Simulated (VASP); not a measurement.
**Results of a VASP single-point calculation on CsI (strained zincblende)**

POSCAR

```
Cs I
 1.0000000000000000
     0.0000000000000000    4.3574747288999998    4.3574747288999998
     4.3574747288999998    0.0000000000000000    4.3574747288999998
     4.3574747288999998    4.3574747288999998    0.0000000000000000
 Cs  I
   1   1
Cartesian
  0.0000000000000000  0.0000000000000000  0.0000000000000000
  2.1787373644499994  2.1787373644499994  2.1787373644499994
```

The gap between bands v and c is 3.73 eV. The least direct gap is 3.86 eV.

Band v is the last that the valence electrons fill when counted band by band, and c is the next. Levels in eV from the top of v:

| point | v−1 | v | c | c+1 |
| --- | --- | --- | --- | --- |
| Γ | -0.13 | -0.13 | 3.73 | 6.34 |
| X | 0.00 | 0.00 | 5.00 | 5.54 |
| K | -0.06 | -0.02 | 5.06 | 5.61 |
| L | -0.07 | -0.07 | 5.41 | 5.57 |
| W | -0.11 | 0.00 | 5.05 | 5.52 |

Which of these levels of theory gave these results?
A. HSE06
B. PBE0
C. PBE
D. LDA
E. PBEsol
F. PBE with spin–orbit coupling
G. r²SCAN

C.

The INCAR was:

```
SIGMA = 0.02
ISIF = 2
IBRION = -1
EDIFF = 1E-7
ENCUT = 520
LASPH = .TRUE.
LCHARG = .FALSE.
NBANDS = 15
NELM = 120
LREAL = .FALSE.
NSW = 0
ISMEAR = -1
PREC = Accurate
LWAVE = .FALSE.
GGA = PE
```

Run time: the PBE single point behind this (2 atoms in its input) took 25 s (wall time) on one MPI rank of Intel Xeon 6975P-C. Command: `mpirun -np 1 vasp_std`. The host was shared, so the time is rough.
